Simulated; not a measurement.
CeBr$_{3}$: relaxation

Launch command:

```bash
dft run input.yaml --threads 2 --pin off --max-ram 3584MiB --backend cpu --events-out ev --progress --plain --runs-dir out
```

input.yaml:

```yaml
crystal:
  lattice:
    - [6.91261, 0.0, 0.0]
    - [-3.456305, 5.986503, 0.0]
    - [-3.456305, 1.995501, 6.426555]
  atoms:
    - { symbol: Br, position: [0.07123, 0.58246, 0.24936] }
    - { symbol: Br, position: [0.41754, 0.23941, 0.24936] }
    - { symbol: Br, position: [0.76059, 0.92877, 0.24936] }
    - { symbol: Br, position: [0.92877, 0.41754, 0.75064] }
    - { symbol: Br, position: [0.58246, 0.76059, 0.75064] }
    - { symbol: Br, position: [0.23941, 0.07123, 0.75064] }
    - { symbol: Ce, position: [0.16627, 0.83373, 0.49881] }
    - { symbol: Ce, position: [0.83373, 0.16627, 0.50119] }
kpoints:
  mp_grid: { grid: [3, 3, 3], shift: [0, 0, 0] }
magnetization:
  spin_polarized: false
scf:
  occupations: { method: fermi_dirac }
  lower_state_search: "off"
hamiltonian:
  pseudopotentials: { kind: paw }
  xc: pbe
basis:
  ecutwfc: 420
  fft_grid_basis: typed
relax:
  max_steps: 80
  cell: { p_target: 5.0 }
  f_tol: 0.03
output:
  forces: true
  stress: true
  eigenvalues: true
  bader: true
  populations: true
  elf: true
  write_potential: true
  volumetric_format: npy
  dos:
    e_range: [-12, 8]
    de: 0.05
    projected: { site_lists: { Br: [Br], Ce: [Ce] } }
checkpoint:
  read: saved_state
```

Origin of the cell: a known structure type with other elements, at an estimated volume, so it need not be a known compound.

The smearing width isn't typed, so it takes its default of 0.1 eV.

The saved state is a converged single point of the same cell.

Steps («new basis» is an SCF on plane waves selected anew at the same cell):

```csv
step,ΔH (meV/atom),max force component (eV/Å),P (GPa),volume (Å³),SCF iterations,step was
1,0.0,0.846,7.33,265.95,6,accepted
2,-55.1,0.326,2.94,260.67,9,accepted
3,-71.8,0.081,4.70,249.05,8,accepted
4,-74.6,0.042,5.12,249.86,8,accepted
5,-75.0,0.042,5.07,249.53,8,accepted
6,-75.3,0.042,5.00,249.65,8,accepted
7,-77.2,0.062,4.49,249.21,10,accepted
8,-76.8,0.144,3.92,246.72,9,rejected
9,-78.9,0.031,4.82,245.99,13,accepted
10,-79.7,0.011,5.02,242.70,10,accepted
11,-79.7,0.017,4.94,241.60,12,accepted
12,-79.7,0.003,5.00,241.79,8,accepted
13,-79.6,0.003,5.00,241.79,8,new basis
```

Before:

Space group R-3 (No. 148); the run's cell has a = 6.913 Å, b = 6.913 Å, c = 7.565 Å, α = 62.81°, β = 117.19°, γ = 120.00°. Shortest distances: Br–Ce 2.78 Å.

After:

Space group R-3 (No. 148); the run's cell has a = 7.002 Å, b = 7.002 Å, c = 6.984 Å, α = 59.91°, β = 120.09°, γ = 120.00°. Shortest distances: Br–Ce 2.84 Å, Br–Br 3.51 Å.

```
CELL_PARAMETERS angstrom
7.00182 0.00000 0.00000
-3.50091 6.06376 0.00000
-3.50091 2.02125 5.69485
ATOMIC_POSITIONS crystal
Br 0.12293 0.62976 0.24000
Br 0.37024 0.25317 0.24000
Br 0.74683 0.87707 0.24000
Br 0.87707 0.37024 0.76000
Br 0.62976 0.74683 0.76000
Br 0.25317 0.12293 0.76000
Ce 0.19191 0.80809 0.57574
Ce 0.80809 0.19191 0.42426
```

```
Enthalpy lowered by     : 79.6 meV/atom
Volume change           : -9.08 %
Final pressure          : 5.00 GPa
Relaxation steps listed : 13
```

Caveats: f shells without a U or exact exchange are poorly placed; no spin polarisation, so a magnetic state may lie lower; no spin-orbit coupling, though heavy elements are present; the k mesh is coarse if the cell is a metal; the relaxation held the start's symmetry, so the end may be a saddle point.

Time: 87 s on 2 threads of Arm Neoverse V1, on a shared host, peak memory 0.61 GiB, from a saved density.
